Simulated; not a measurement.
## Kick test of a cell of Mg2ZnO3

The structure comes from a generated guess, relaxed at this level; another structure or a mixture of phases may lie lower.

All numbers below come from an electronic-structure code, DFT PBE, scalar-relativistic, plane waves, PAW. Settings: cutoff 420 eV, Γ-centred mesh 10×10×10 on the computed 6-atom cell, Gaussian smearing of 0.02 eV; no spin polarisation.

The cell below (6 atoms, space group Immm (No. 71)) is relaxed within its symmetry.

```
CELL_PARAMETERS angstrom
-1.51511 2.13866 4.53694
1.51511 -2.13866 4.53694
1.51511 2.13866 -4.53694
ATOMIC_POSITIONS crystal
Mg 0.16559 0.16559 0.00000
Mg 0.83441 0.83441 0.00000
Zn 0.50000 0.50000 0.00000
O 0.00000 0.50000 0.50000
O 0.67107 0.17107 0.50000
O 0.32893 0.82893 0.50000
```

For the test a repeat of it with 12 atoms (edges 5.24, 5.24, 5.24 Å) was strained at random (σ = 1.5 % a component), the atoms were moved at random (σ = 0.05 Å), and all was relaxed again on a coarse 4×4×4 mesh (in the run’s order of axes) with 0.10 eV smearing, with no symmetry imposed.

Problem. What happens?

Solution. It returns, within 1 meV/atom of the unmoved cell on that mesh and with the same symmetry when read at 0.1 Å. No instability shows in this cell; modes of other wave vectors, which need another repeat, aren't tested.

Wall time of the runs, where recorded: PBE single point (12 atoms), 5.1 s; PBE cell relaxation (2 runs, 6 to 12 atoms), 32 to 97 s each. They ran on one thread of Intel Xeon 6975P-C (Granite Rapids). This isn't a like-for-like benchmark. The hosts were shared, so the times are rough. The program was a development build.
